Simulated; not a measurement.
Theory: DFT PBE, scalar-relativistic, plane waves, PAW. Settings: cutoff 420 eV, Γ-centred meshes spaced at most about 0.3 Å⁻¹, and about 0.25 Å⁻¹ or finer for metals (2π included), Gaussian smearing. Spin is collinear in cells that carry moments; the others ran without spin or lost their moments.

These are static total energies at zero pressure.

Two relaxed structures of Mg2TiO3:

A. (parallel moments up to 0.9 μB) Space group P6/mmm (No. 191), hexagonal, a = 5.381 Å, c = 2.700 Å. Mg has 6 O at 2.06 Å, 2 Mg at 2.70 Å, 3 Mg at 3.11 Å and 3 Ti at 3.11 Å; Ti has 2 Ti at 2.70 Å, 12 O at 3.01 Å and 6 Mg at 3.11 Å; O is surrounded by 4 Mg at 2.06 Å, 6 O at 2.69–2.70 Å and 4 Ti at 3.01 Å.

B. (no moments) Space group R-3m (No. 166), trigonal, a = 5.510 Å, c = 8.105 Å. Mg has 3 O at 2.05 Å, 1 Ti at 2.64 Å, 1 Mg at 2.82 Å, 6 O at 3.09 Å, 3 Ti at 3.18 Å and 3 Mg at 3.18 Å; around Ti lie 6 O at 2.09 Å, 2 Mg at 2.64 Å and 6 Mg at 3.18 Å; O has 2 Mg at 2.05 Å and 2 Ti at 2.09 Å.

Question: Which is lower in energy, and by how much?

Answer: B is lower, by 0.50 eV/atom. A has space group P6/mmm (No. 191), 11.3 Å³/atom and no gap on its mesh; B has space group R-3m (No. 166), 11.8 Å³/atom and no gap. Counting O atoms around Mg and Ti (those within 1.25 times the shortest such distance or 1.15 times the sum of covalent radii; the shortest distance is added where it is long for a bond), A has Mg 6, Ti 12 from 3.0 Å and B has Mg 3, Ti 6. Their magnetic states differ too. The lower one is the more open, so pressure narrows the difference. Both come from invented guesses. Shaken at random and relaxed again, B came back. The lowest form computed isn't among them: it has space group P-4m2 (No. 115), 12.9 Å³/atom and lies 278 meV/atom below the best shown.

In such compounds of Ti a zero gap at this level may well be an artefact, since no Hubbard U is applied. Another magnetic order may lie lower. Cells without such a test can be saddle points. Some candidate types were left out of the draw beforehand, so a known form may be missing.
